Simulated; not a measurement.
**5 guesses for Al3GaN4 and where they end**

Method: DFT PBE, scalar-relativistic, plane waves, PAW. Settings: cutoff 420 eV, Γ-centred meshes spaced at most about 0.3 Å⁻¹ (2π included), Gaussian smearing. No spin polarisation in the final relaxations.

Each guess was relaxed in cell and atoms at zero pressure, within the symmetry of its start. Temperature and zero-point effects are left out. Coordination counts N atoms around Al and Ga (those within 1.25 times the shortest such distance or 1.15 times the sum of covalent radii). For orderings, «n of Z unlike» gives the unlike atoms among the Z nearest shared sites at the start, averaged over those sites.

```tsv
guess	made from	start group	V start (Å³/atom)	end group	V end (Å³/atom)	coordination at the end	gap on mesh (eV)	E over the lowest end (meV/atom)
1	Al/Ga on zinc blende sites, 4.0 of 12 unlike	P-4m2	13.3	P-4m2	10.9	Al 4, Ga 4	3.21	14
2	Al/Ga on rock salt sites, 6.0 of 12 unlike	Pm-3m	13.3	?	?	?	?	?
3	Al/Ga on rock salt sites, 4.0 of 12 unlike	P4/mmm	13.3	P4/mmm	8.8	Al 6, Ga 6	2.33	264
4	Al/Ga on wurtzite sites, 3.0 of 12 unlike	P3m1	13.3	P3m1	10.9	Al 4, Ga 4	3.17	0
5	Al/Ga on rock salt sites, 6.0 of 12 unlike	I4/mmm	13.3	I4/mmm	8.8	Al 6, Ga 6	2.28	266
```

Guess 2 as it starts:

```yaml
crystal:
  lattice:
    - [4.74076, 0.00000, 0.00000]
    - [0.00000, 4.74076, 0.00000]
    - [0.00000, 0.00000, 4.74076]
  atoms:
    - { symbol: Al, position: [0.00000, 0.50000, 0.50000] }
    - { symbol: Al, position: [0.50000, 0.50000, 0.00000] }
    - { symbol: Al, position: [0.50000, 0.00000, 0.50000] }
    - { symbol: Ga, position: [0.00000, 0.00000, 0.00000] }
    - { symbol: N, position: [0.50000, 0.00000, 0.00000] }
    - { symbol: N, position: [0.00000, 0.00000, 0.50000] }
    - { symbol: N, position: [0.50000, 0.50000, 0.50000] }
    - { symbol: N, position: [0.00000, 0.50000, 0.00000] }
```

**Question.** Predict the end of this guess and its energy over the lowest end.

**Answer.** It ends in Al and Ga ordered on rock salt sites, space group Pm-3m (No. 221), with a = 4.125 Å, 8.8 Å³/atom and a gap of 1.71 eV. It lies 271 meV/atom over the lowest end, above guess 5 and so the highest of the set. Counting N atoms around Al and Ga, this end has Al 6, Ga 6 and the lowest (guess 4) has Al 4, Ga 4.

```
Al Ga N
1.0
     4.12511    0.00000    0.00000
     0.00000    4.12511    0.00000
     0.00000    0.00000    4.12511
Al Ga N
3 1 4
Direct
  0.00000 0.50000 0.50000
  0.50000 0.50000 0.00000
  0.50000 0.00000 0.50000
  0.00000 0.00000 0.00000
  0.50000 0.00000 0.00000
  0.00000 0.00000 0.50000
  0.50000 0.50000 0.50000
  0.00000 0.50000 0.00000
```

Energies over the elements count from the elements' standard structures at the same level (N₂ as a molecule), with no fitted energy shifts.

**Question.** Is the lowest end bound against the elements?

**Answer.** Yes: its formation energy is −1.131 eV/atom. A negative formation energy is needed for stability but isn't enough: competing phases decide.

Kohn–Sham gaps at this level usually fall short of measured ones. Cells relaxed within their symmetry can be saddle points. A lower structure may well exist outside this small set. Some structure types and database cells were kept out of the candidates from the start, so a known form may be missing.

Timing: 5 of the runs behind this (PBE cell relaxation; inputs of 8 atoms) took 22 to 89 s of wall time each (median 62 s), on one thread of Intel Xeon at 2.5 GHz (Skylake/Cascade Lake). Launch command: `dft run input.yaml --threads 1 --pin off --max-ram 2560MiB --backend cpu --events-out ev --progress --plain --runs-dir out`. The hosts were shared, and the program was a development build.
